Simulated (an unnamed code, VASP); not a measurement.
One calculation of TiO, two programs

```
Ti O
1.0
    -1.50472    2.60625    2.93706
     3.00943    0.00000    2.93706
     1.50472    2.60625    0.00000
Ti O
2 2
Direct
  0.00000 0.00000 0.00000
  0.50000 0.50000 0.50000
  0.08333 0.41667 0.25000
  0.58333 0.91667 0.75000
```

The cell comes from a database or a generator and needn't be the stable form of this composition.

Alike in both runs: task single point; functional PBEsol; k mesh 7 × 7 × 7; occupations gaussian, width 0.05 eV; collinear spin, antiferromagnetic start; Hubbard terms Ti d U = 4 eV.

|  | VASP | unnamed code |
| --- | --- | --- |
| version | VASP 6.6.1 | unnamed code |
| potentials or method | VASP PAW PBE potentials, release 64 (Ti_sv, O) | unnamed-code PAW |
| plane-wave cutoff (eV) | 520 | 420 |
| valence electrons in the cell | 36 | 36 |

```tsv
	VASP	unnamed code	unnamed code less VASP
gap on the k mesh at the Fermi level (eV)	0.50	1.19	+0.689
least direct gap on the mesh (eV)	0.88	1.38	+0.497
pressure (GPa)	-18.0	-9.3	+8.70
largest component of the traceless stress (GPa)	2.02	6.82	+4.797
rms of the force components (eV/Å)	0.037	0.212	+0.1750
net moment per atom (μB)	0.00	0.00	0.000
size of the moment on the site where the two differ most (μB)	1.14	1.24	+0.104
```

Site moments also hang on the region over which each program counts them. The programs project onto different local orbitals, so the same U acts differently. Atom by atom the forces differ by 0.216 eV/Å (rms over components).

Caveats: the PAW data sets were made with another functional, which shifts forces and pressure a little (VASP); an odd mesh through Γ misses points on the zone boundary, where band edges often lie (VASP); the magnetic or orbital state may not be the lowest (unnamed code); odd divisions of the mesh miss points on the zone boundary, where band edges often lie, so the gap on the mesh can be too wide (unnamed code); the pressure holds a Pulay correction of +0.6 GPa for the finite cutoff (unnamed code); the PAW data sets come from PBE, with cores solved anew for the run's functional, which leaves a small shift of forces and pressure (unnamed code). The state reached can hang on the start; a lower one may exist.

Cost of the runs:

- unnamed code: 169 s of wall time on 2 threads of an Arm Neoverse V1, started by `dft run input.yaml --threads 2 --pin off --max-ram 5632MiB --backend cpu --events-out ev --progress --plain --runs-dir out`.

Each time is that of a single run on a host shared with other jobs, which can slow it. A time includes anything else that the run computed. The unnamed code was a development build.
